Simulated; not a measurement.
Polymorphs of Al4Ni3Pt

These are results of an electronic-structure code, DFT PBE, scalar-relativistic, plane waves, PAW, not measurements. Settings: cutoff 420 eV, Γ-centred meshes spaced at most about 0.3 Å⁻¹, and about 0.25 Å⁻¹ or finer for metals (2π included), Gaussian smearing. No spin polarisation.

Formation energies are uncorrected and refer to the elements' standard structures at the same level.

These are static total energies at zero pressure. Only the structures computed here compete, so a lower one can exist. For metals, differences of a few meV/atom aren't resolved. Spin–orbit coupling, which can matter for Pt, is left out.

Invented guesses were relaxed alike, and ends that match in structure were merged. ΔE counts from the first row. Coordination counts all near atoms (those within 1.25 times the shortest distance at each site; a plus sign parts nearer from farther groups). The ends were matched against large subsets of the Crystallography Open Database and the Materials Project, so a missing match doesn't prove that a structure is unreported.

```tsv
#	reached from	type and space group	atoms	Å³/atom	coordination	ΔE (meV/atom)	gap on mesh (eV)	in databases
1	Ni/Pt ordered on a cell of AlNi	P4/mmm (No. 123)	8	12.8	Al 14, Ni 8+6, Pt 8+6	0	0.00	no match
2	Ni/Pt ordered on a cell of AlNi	P4/mmm (No. 123)	8	12.8	Al 14, Ni 8+6, Pt 8+6	7	0.00	no match
3	Ni/Pt ordered on a cell of AlNi	Im-3m (No. 229)	8	12.9	Al 8+6, Ni 8+6, Pt 8+6	17	0.00	no match
```

The lowest: Space group P4/mmm (No. 123), tetragonal, a = 4.146 Å, c = 5.966 Å. Around Al lie 6 Ni at 2.51–2.60 Å, 2 Pt at 2.60 Å, 5 Al at 2.84–2.93 Å and 1 Al at 3.12 Å; Ni on its first site is surrounded by 8 Al at 2.51 Å, 4 Ni at 2.93 Å and 2 Pt at 2.98 Å; Ni on its second site is surrounded by 8 Al at 2.60 Å, 4 Pt at 2.93 Å and 2 Ni at 2.98 Å; around Ni on its third site lie 8 Al at 2.51 Å and 6 Ni at 2.93–2.98 Å; Pt has 8 Al at 2.60 Å and 6 Ni at 2.93–2.98 Å. Its energy over the elements is −0.72 eV/atom. Whether it is stable depends on the other phases of the system, which aren't compared here. An observed structure of this formula, if there is one, may be missing.

```cif
data_structure
_symmetry_space_group_name_H-M 'P4/mmm'
_symmetry_Int_Tables_number 123
_cell_length_a 4.1462
_cell_length_b 4.1462
_cell_length_c 5.9655
_cell_angle_alpha 90.000
_cell_angle_beta 90.000
_cell_angle_gamma 90.000
_cell_volume 102.55
loop_
_atom_site_label
_atom_site_type_symbol
_atom_site_symmetry_multiplicity
_atom_site_Wyckoff_symbol
_atom_site_fract_x
_atom_site_fract_y
_atom_site_fract_z
_atom_site_occupancy
Al1 Al 4 i 0.00000 0.50000 0.26183 1
Ni1 Ni 1 b 0.00000 0.00000 0.50000 1
Ni2 Ni 1 c 0.50000 0.50000 0.00000 1
Ni3 Ni 1 d 0.50000 0.50000 0.50000 1
Pt1 Pt 1 a 0.00000 0.00000 0.00000 1
```

The second: Space group P4/mmm (No. 123), tetragonal, a = 5.875 Å, c = 2.968 Å. Al is surrounded by 6 Ni at 2.49–2.55 Å, 2 Pt at 2.62 Å and 6 Al at 2.82–3.05 Å; Ni on a site of symmetry 4/mmm is surrounded by 8 Al at 2.49 Å and 6 Ni at 2.94–2.97 Å; Ni on a site of symmetry mmm is surrounded by 8 Al at 2.55 Å, 2 Pt at 2.94 Å and 4 Ni at 2.94–2.97 Å; Pt is surrounded by 8 Al at 2.62 Å, 4 Ni at 2.94 Å and 2 Pt at 2.97 Å. Counting all near atoms, the first and the second both have Al 14, Ni 8+6, Pt 8+6. Shaken at random and relaxed again, row 1 came back. Shaken at random and relaxed again, row 2 came back. Cells without such a test can be saddle points. Some candidate types were left out of the draw beforehand, so a known form may be missing.
